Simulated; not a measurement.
## Structures of BiP3: which is lowest?

Plane-wave DFT with scalar-relativistic PAW potentials, cutoff 420 eV, Γ-centred meshes chosen by cell and gap, Gaussian smearing with energies taken to zero width. Every cell was relaxed (cell and atoms) in a run of its own, within the symmetry of its start. Functional: PBE.

Relaxed structures (starts from databases or built by putting these elements on another compound's sites):
A. Fm-3m, 4 atoms in the computed cell, a = 6.748 Å; sites (symmetry × multiplicity) Bi m-3m × 4, P -43m × 8 + m-3m × 4; start: built
B. Pm-3m, 4 atoms in the computed cell, a = 4.266 Å; sites (symmetry × multiplicity) Bi m-3m × 1, P 4/mm.m × 3; start: built

Task: Rank them by energy. Could pressure change the order?

Result:
```tsv
structure	group	E − E(lowest) (meV/atom)	V (Å³/atom)	gap on mesh (eV)
A	Fm-3m	0.0	19.20	0.00
B	Pm-3m	94	19.41	0.00
```

A is lowest, 94 meV/atom under B. The lowest is also the densest of these, so pressure wouldn't bring one of the others in at first order. Other structures may lie lower than all of these, and vibrations aren't counted.

Spin-orbit coupling is left out, which matters for the bands of heavy elements. For Tl, Pb and Bi spin-orbit coupling shifts energies too.

Of two timed runs behind this (PBE cell relaxation; inputs of 4 atoms), the shorter took 21 s of wall time and the longer 29 s, on one thread of Arm Neoverse V2. Launch command: `dft run input.yaml --threads 1 --pin off --max-ram 2560MiB --backend cpu --events-out ev --progress --plain --runs-dir out`. The hosts were shared, so the times are rough. The program was a development build.
